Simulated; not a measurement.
All numbers below come from an electronic-structure code, DFT PBE, scalar-relativistic, plane waves, PAW. Settings: cutoff 420 eV, Γ-centred meshes spaced at most about 0.3 Å⁻¹, and about 0.25 Å⁻¹ or finer for metals (2π included), Gaussian smearing. No spin polarisation.

All energies are static (0 K, no zero-point motion).

**Question.** Which of these relaxed structures of ZrWSe₃ is the lowest in energy?
A.

Space group R-3:H (No. 148). a = 6.456 Å, b = 6.456 Å, c = 18.193 Å, α = 90.00°, β = 90.00°, γ = 120.00°
```
atom  site  symmetry       x       y       z
  Zr    6c        3. 0.6667  0.3333  0.0029
   W    6c        3. 0.6667  0.3333  0.1622
  Se   18f         1  0.3456  0.3435  0.2443
```

B.

Space group R3c:H (No. 161). a = 6.400 Å, b = 6.400 Å, c = 18.368 Å, α = 90.00°, β = 90.00°, γ = 120.00°
| atom | site | symmetry | x | y | z |
| --- | --- | --- | --- | --- | --- |
| Zr | 6a | 3. | 0.0000 | 0.0000 | 0.2021 |
| W | 6a | 3. | 0.0000 | 0.0000 | 0.0411 |
| Se | 18b | 1 | 0.9801 | 0.6464 | 0.2844 |

C.

Space group P3m1 (No. 156). a = 3.407 Å, b = 3.407 Å, c = 10.663 Å, α = 90.00°, β = 90.00°, γ = 120.00°
| atom | site | symmetry | x | y | z |
| --- | --- | --- | --- | --- | --- |
| Zr | 1a | 3m. | 0.0000 | 0.0000 | 0.5140 |
| W | 1c | 3m. | 0.6667 | 0.3333 | 0.1396 |
| Se | 1c | 3m. | 0.6667 | 0.3333 | 0.6767 |
| Se | 1b | 3m. | 0.3333 | 0.6667 | 0.3076 |
| Se | 1b | 3m. | 0.3333 | 0.6667 | 0.9872 |

**Answer.** B. The next of these, A, lies 29 meV/atom higher. Counting Se atoms around W and Zr (those within 1.25 times the shortest such distance or 1.15 times the sum of covalent radii, 1.27 where that leaves under three; a plus sign parts nearer from farther groups): B has Zr 6, W 6; A has Zr 6, W 6; C has Zr 3+3, W 6. All come from invented guesses.

The k mesh leaves some 4 meV/atom of noise in the energy of each metallic cell. Weakly bound directions are ill-defined at this level, which has no dispersion term (P3m1), and this can change margins and order among such cells. These runs have no spin–orbit coupling, which can matter for W. Cells relaxed within their symmetry can be saddle points. Some candidate types were left out of the draw beforehand, so a known form may be missing.
